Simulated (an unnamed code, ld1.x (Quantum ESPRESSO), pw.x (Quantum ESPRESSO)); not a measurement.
## La (Z = 57): does the RRKJ potential hold in the solid?

ld1.x (Quantum ESPRESSO) 7.5 input, shortened:

```
&input
   title='La', zed=57., rel=1, dft='PBESOL', iswitch=3,
   config='[Xe] 4f0 5d1 6s2 6p0'
 /
 &inputp
   pseudotype=2, tm=.false., lloc=0,
   nlcc=.true.
 /
4
6P  2  1   0.00   0.00  4.20  4.20  0.0
5D  3  2   1.00   0.00  3.05  3.05  0.0
4F  4  3   0.00   0.00  0.85  0.85  0.0
6S  1  0   2.00   0.00  3.80  3.80  0.0
 &test
   configts(1)='4f0 5d1 6s2 6p0'
 /
```

Atomic tests: cutoffs needed: 10 Ry and 12 Ry (the cutoffs (Ry, on a coarse ladder) from which the occupation-weighted sum of valence levels, in a spherical-Bessel basis at the reference potential, stays within 10 and 1 mRy of its value at 400 Ry) The cutoffs count occupied waves only; the empty 4f level needs 260 Ry at the loose tolerance.; ghost test: no extra level below or beside the all-electron valence levels (p, d, f, s tested) (spherical-Bessel basis up to 400 Ry, 20 bohr box); largest excitation error: -104 meV (all-electron minus pseudo) for 4f0 5d0 6s2 6p1, out of 7 test configurations.

Crystal test: bcc La in pw.x 7.5, no spin, 11³ k-points, Fermi–Dirac smearing 0.01 Ry, cutoffs 50/200 Ry. The reference is all-electron LAPW (unnamed code) with the same functional, mesh and smearing; V0 and B0 come from Birch–Murnaghan fits to the pressures at five volumes. Errors are pseudo minus all-electron; Δ is the rms difference of the E(V) curves that follow from these fits, minima aligned, over ±6 % about the mean V0. Mesh and smearing are coarse, so the numbers serve the comparison and aren't converged zero-temperature values; the lattice is a test structure that the element need not adopt.

```csv
V (Å³/atom),P all-electron (GPa),P pseudo (GPa)
33.188,1.59,7.79
34.062,0.81,6.50
34.935,0.10,5.33
35.808,-0.56,4.25
36.682,-1.15,3.26
```

All-electron: a0 = 4.124 Å (V0 = 35.06 Å³/atom), B0 = 27.1 GPa.

Pseudopotential: mean pressure error (GPa): +5.27. The pressure does not cross zero within the volumes sampled, so no fit is given. The largest radius (4.20 bohr) exceeds half the bond length (3.37 bohr), so the spheres overlap, which is one possible source of error among others. This is a poor potential for the solid.

Q: At the middle volume, how do free energy and pressure move when the wave cutoff is lowered (ecutrho kept at four times it)?

A:

| cutoff (Ry) | shift of F (meV/atom) | shift of P (GPa) |
| --- | --- | --- |
| 22 | +3.1 | +0.04 |
| 30 | +2.1 | +0.04 |
| 40 | +1.1 | +0.02 |

The run at the middle volume (56 k-points, 5 iterations) took about 5.1 s on one core of a shared host (Neoverse-V1, 32 threads, 247 GiB, load 22).
